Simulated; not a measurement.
A single layer of LuSb after relaxation:

```
CELL_PARAMETERS angstrom
4.12937 0.00000 0.00000
0.00000 4.12937 0.00000
0.00000 0.00000 28.00000
ATOMIC_POSITIONS crystal
Lu 0.00000 0.00000 0.49999
Sb 0.50000 0.50000 0.50001
```

These are results of DFT PBE+D3(BJ), scalar-relativistic, plane waves, PAW, not measurements. Plane waves to 420 eV, a k mesh through Γ of 10×10×1 on the computed 2-atom cell and Gaussian smearing (0.10 eV); no spin polarisation. No periodic images along c.

```json
{"Band gap on the sampled k points": "none (metal or semimetal)", "Work function": "3.31 eV", "Bader charges (e)": "Lu1 1.57, Sb2 -1.57"}
```

Spin-orbit coupling is left out, which matters for the bands of heavy elements. The sheet is a generated trial structure of the square type, which may not exist.

Cost: the PBE+D3(BJ) single point behind this (2 atoms in its input) took 64 s (wall time) on 2 threads of Arm Neoverse V2, with a peak memory of 0.91 GiB. The host was shared with other jobs. The program was a development build.
